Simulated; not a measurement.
## Bi₄Se₃ at a changed volume — 209Bi nuclear quadrupole resonance

Cell: a structure deposited in the COD, relaxed with PBE at fixed cell and then changed (volume scaled by 1.06, ions relaxed).

```cif
data_Bi4Se3
_symmetry_space_group_name_H-M 'R-3m:H'
_symmetry_Int_Tables_number 166
_cell_length_a 4.3537
_cell_length_b 4.3537
_cell_length_c 40.7845
_cell_angle_alpha 90.000
_cell_angle_beta 90.000
_cell_angle_gamma 120.000
loop_
_atom_site_label
_atom_site_type_symbol
_atom_site_symmetry_multiplicity
_atom_site_Wyckoff_symbol
_atom_site_fract_x
_atom_site_fract_y
_atom_site_fract_z
Bi1 Bi 6 c 0.0000 0.0000 0.1455
Bi3 Bi 6 c 0.0000 0.0000 0.2880
Se5 Se 6 c 0.0000 0.0000 0.4155
Se7 Se 3 a 0.0000 0.0000 0.0000
```

One atom of each set is listed; the run and its k-mesh use a cell of 7 atoms with edges of 13.83, 13.83, 13.83 Å.

All values are calculated (DFT, PBE, plane waves and PAW, scalar-relativistic, 420 eV cutoff, Γ-centred 13×13×13 k-points, Fermi–Dirac smearing 0.05 eV), not measured.

209Bi: I = 9/2, Q = -516.0 mb (year-2017 value). Static lattice, zero field.

(1) At which frequencies do the 209Bi NQR lines lie?

Answers

(1) For I = 9/2 and η = 0 the lines are |C_Q|/24 times 1, 2, 3 and 4; η shifts the lowest up most.

```
site  atoms  V_zz (10²¹ V/m²)  C_Q (MHz)     η  line frequencies (MHz)
 Bi1      2              5.83      -72.7  0.00  3.03, 6.06, 9.09, 12.1
 Bi3      2             -5.77       71.9  0.00  3.00, 6.00, 8.99, 12.0
```

An axis of threefold or higher order runs through Bi1 and Bi3, so V_zz lies along it and η is zero.

The run finds no gap above 0.1 eV (a metal, or nearly one), so the gradients can move by 10 % or more with the k-mesh. Spin–orbit coupling is left out, which by the program's warning shifts gradients at and beside heavy atoms such as Bi by some per cent, and by up to a factor of two. Newer work puts Q(²⁰⁹Bi) near −420 mb, which would lower these couplings by about a fifth.

The run behind this (7 atoms in its input) took 4.6 min (wall time) on one thread of Intel Xeon 6975P-C (Granite Rapids), with a peak memory of 2.7 GiB. Command: `dft run input.yaml --threads 1 --pin off --max-ram 3072MiB --backend cpu --events-out ev --progress --plain --runs-dir out`. The host was shared, so the time is rough. The program was a development build.
